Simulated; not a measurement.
# SiS2: the cost of one run

Computed with an electronic-structure code (DFT PBE+D3(BJ), scalar-relativistic, plane waves, PAW, unless a step's input says otherwise).

## Step 1: The starting structure

It takes space group P6_3mc (No. 186, hexagonal). The conventional cell has a = 3.185 Å, b = 3.185 Å, c = 11.074 Å, α = 90.00°, β = 90.00°, γ = 120.00°. Si (site symmetry 3m) has 6 S at 2.24 Å in its first shell of neighbours. S (site symmetry 3m) has 3 Si at 2.24 Å in its first shell of neighbours.

Structure file:

```cif
data_structure
_symmetry_space_group_name_H-M 'P 1'
_symmetry_Int_Tables_number 1
_cell_length_a 3.1854
_cell_length_b 3.1854
_cell_length_c 11.0740
_cell_angle_alpha 90.000
_cell_angle_beta 90.000
_cell_angle_gamma 120.000
_cell_volume 97.31
loop_
_atom_site_label
_atom_site_type_symbol
_atom_site_fract_x
_atom_site_fract_y
_atom_site_fract_z
_atom_site_occupancy
Si1 Si 0.66667 0.33333 0.11590 1
Si2 Si 0.33333 0.66667 0.61590 1
S1 S 0.00000 0.00000 0.00000 1
S2 S 0.33333 0.66667 0.23180 1
S3 S 0.00000 0.00000 0.50000 1
S4 S 0.66667 0.33333 0.73180 1
```

The cell is invented: sheets of the SnS2 type stacked in turn (P6_3mc, No. 186). Its size is a rough estimate.

## Step 2: A first look at the guess

Input file input.yaml:

```yaml
crystal:
  lattice:
    - [3.18538063, 0.0, 0.0]
    - [-1.59269032, 2.75862055, 0.0]
    - [0.0, 0.0, 11.07395376]
  atoms:
    - { symbol: Si, position: [0.66666667, 0.33333333, 0.11590155] }
    - { symbol: Si, position: [0.33333333, 0.66666667, 0.61590155] }
    - { symbol: S, position: [0.0, 0.0, 0.0] }
    - { symbol: S, position: [0.33333333, 0.66666667, 0.23180311] }
    - { symbol: S, position: [0.0, 0.0, 0.5] }
    - { symbol: S, position: [0.66666667, 0.33333333, 0.73180311] }
basis:
  ecutwfc: 420
kpoints:
  mp_grid: { grid: [6, 6, 2] }
hamiltonian:
  xc: pbe
  dispersion: d3bj
scf:
  occupations: { method: gaussian, width: 0.1 }
  lower_state_search: "off"
output:
  forces: true
  stress: true
  eigenvalues: true
```

On the command line:

```
$ dft run input.yaml --threads 1 --pin off --max-ram 2560MiB --backend cpu --events-out ev --progress --plain --runs-dir out
```

Q: Estimate wall time and peak memory on 1 thread of Intel Xeon at 2.50GHz (Skylake/Cascade Lake), shared host.

About 5.6 s, with a peak of 0.33 GiB.
